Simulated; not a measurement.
Molecular dynamics on a 2×2×2 supercell (24 atoms) of TiTe2 (fluorite), relaxed with r2SCAN. Forces come from PBE in a PAW code: constant energy and volume (NVE), velocities drawn at 300 K, steps of 1 fs. Classical nuclei, no spin polarisation; a few dozen steps show the first response, not equilibrium. The structure comes from a prototype and may be hypothetical.

```yaml
crystal:
  lattice:
    - [0.0, 6.8802454798, 6.8802454798]
    - [6.8802454798, 0.0, 6.8802454798]
    - [6.8802454798, 6.8802454798, 0.0]
  atoms:
    - { symbol: Ti, position: [0.0, 0.0, 0.0] }
    - { symbol: Te, position: [0.125, 0.125, 0.125] }
    - { symbol: Te, position: [0.375, 0.375, 0.375] }
    - { symbol: Ti, position: [0.0, 0.0, 0.5] }
    - { symbol: Te, position: [0.125, 0.125, 0.625] }
    - { symbol: Te, position: [0.375, 0.375, 0.875] }
    - { symbol: Ti, position: [0.0, 0.5, 0.0] }
    - { symbol: Te, position: [0.125, 0.625, 0.125] }
    - { symbol: Te, position: [0.375, 0.875, 0.375] }
    - { symbol: Ti, position: [0.0, 0.5, 0.5] }
    - { symbol: Te, position: [0.125, 0.625, 0.625] }
    - { symbol: Te, position: [0.375, 0.875, 0.875] }
    - { symbol: Ti, position: [0.5, 0.0, 0.0] }
    - { symbol: Te, position: [0.625, 0.125, 0.125] }
    - { symbol: Te, position: [0.875, 0.375, 0.375] }
    - { symbol: Ti, position: [0.5, 0.0, 0.5] }
    - { symbol: Te, position: [0.625, 0.125, 0.625] }
    - { symbol: Te, position: [0.875, 0.375, 0.875] }
    - { symbol: Ti, position: [0.5, 0.5, 0.0] }
    - { symbol: Te, position: [0.625, 0.625, 0.125] }
    - { symbol: Te, position: [0.875, 0.875, 0.375] }
    - { symbol: Ti, position: [0.5, 0.5, 0.5] }
    - { symbol: Te, position: [0.625, 0.625, 0.625] }
    - { symbol: Te, position: [0.875, 0.875, 0.875] }
kpoints:
  mp_grid: { grid: [2, 2, 2] }
hamiltonian:
  xc: pbe
scf:
  occupations: { method: fermi_dirac, width: 0.026 }
md:
  ensemble: nve
  temperature: 300
  timestep: 1.0
  n_steps: 30
  initial_velocities: maxwell_boltzmann
  seed: 7773
```

Run as `dft run input.yaml --threads 4 --pin off --max-ram 3686MiB --backend cpu --events-out ev --progress --plain --runs-dir out`. It ended after 7.6 min on 4 threads of Intel(R) Xeon(R) Processor @ 2.50GHz (Skylake/Cascade Lake) (shared host); peak host memory 3 GiB.

| step | t (fs) | T (K) | free energy F from step 0 (meV/atom) | kinetic energy (meV/atom) | largest force (eV/Å) |
| --- | --- | --- | --- | --- | --- |
| 0 | 0 | 300 | 0.0 | 37.2 | 0.00 |
| 1 | 1 | 300 | 0.0 | 37.2 | 0.02 |
| 2 | 2 | 300 | 0.0 | 37.1 | 0.03 |
| 3 | 3 | 299 | 0.1 | 37.1 | 0.05 |
| 4 | 4 | 299 | 0.2 | 37.0 | 0.07 |
| 5 | 5 | 298 | 0.2 | 36.9 | 0.08 |
| 6 | 6 | 297 | 0.4 | 36.8 | 0.10 |
| 7 | 7 | 296 | 0.5 | 36.7 | 0.11 |
| 8 | 8 | 295 | 0.6 | 36.5 | 0.13 |
| 9 | 9 | 294 | 0.8 | 36.4 | 0.15 |
| 10 | 10 | 292 | 1.0 | 36.2 | 0.16 |
| 11 | 11 | 290 | 1.2 | 36.0 | 0.18 |
| 12 | 12 | 289 | 1.4 | 35.8 | 0.19 |
| 13 | 13 | 287 | 1.7 | 35.5 | 0.21 |
| 14 | 14 | 285 | 1.9 | 35.2 | 0.22 |
| 15 | 15 | 282 | 2.2 | 35.0 | 0.24 |
| 16 | 16 | 280 | 2.5 | 34.7 | 0.25 |
| 17 | 17 | 277 | 2.8 | 34.3 | 0.27 |
| 18 | 18 | 275 | 3.2 | 34.0 | 0.29 |

The temperature goes from 300 K to 275 K in 18 fs. The conserved energy stays within 0.00 meV an atom. By the last step the atoms have moved 0.05 Å in the root mean square, the drift of the whole cell taken out, 0.12 Å at most. The job's limit cut the run after 18 of 30 steps.

Positions (Å) and forces (eV/Å) at step 18:
```
Ti  -0.022  -0.001  -0.016     0.116  -0.036   0.118
Te   1.747   1.689   1.707    -0.115   0.252  -0.010
Te   5.106   5.178   5.181     0.137  -0.065  -0.009
Ti   3.446   3.471  -0.054    -0.012  -0.194   0.045
Te   5.214   5.160   1.765    -0.138  -0.121  -0.121
Te   8.621   8.632   5.148    -0.032  -0.097   0.097
Ti   3.455   0.012   3.442    -0.121   0.007  -0.118
Te   5.158   1.695   5.159     0.026   0.214  -0.013
Te   8.594   5.149   8.598     0.054   0.010  -0.136
Ti   6.889   3.445   3.528    -0.030  -0.098  -0.030
Te   8.565   5.125   5.133     0.122   0.162   0.138
Te  12.049   8.563   8.571     0.018   0.212   0.011
Ti   0.016   3.496   3.443     0.062  -0.163   0.148
Te   1.721   5.163   5.186    -0.062  -0.027  -0.108
Te   5.145   8.594   8.582     0.078   0.089   0.027
Ti   3.440   6.872   3.315     0.022  -0.061   0.160
Te   5.172   8.608   5.138    -0.030   0.115  -0.071
Te   8.606  12.080   8.613     0.008  -0.213  -0.054
Ti   3.475   3.464   6.893    -0.115  -0.073  -0.022
Te   5.133   5.162   8.600     0.150  -0.073   0.104
Te   8.575   8.573  12.026     0.134   0.067   0.104
Ti   6.848   6.895   6.912    -0.051   0.021  -0.035
Te   8.619   8.579   8.636    -0.145   0.198  -0.154
Te  12.049  12.084  12.062    -0.074  -0.129  -0.071
```
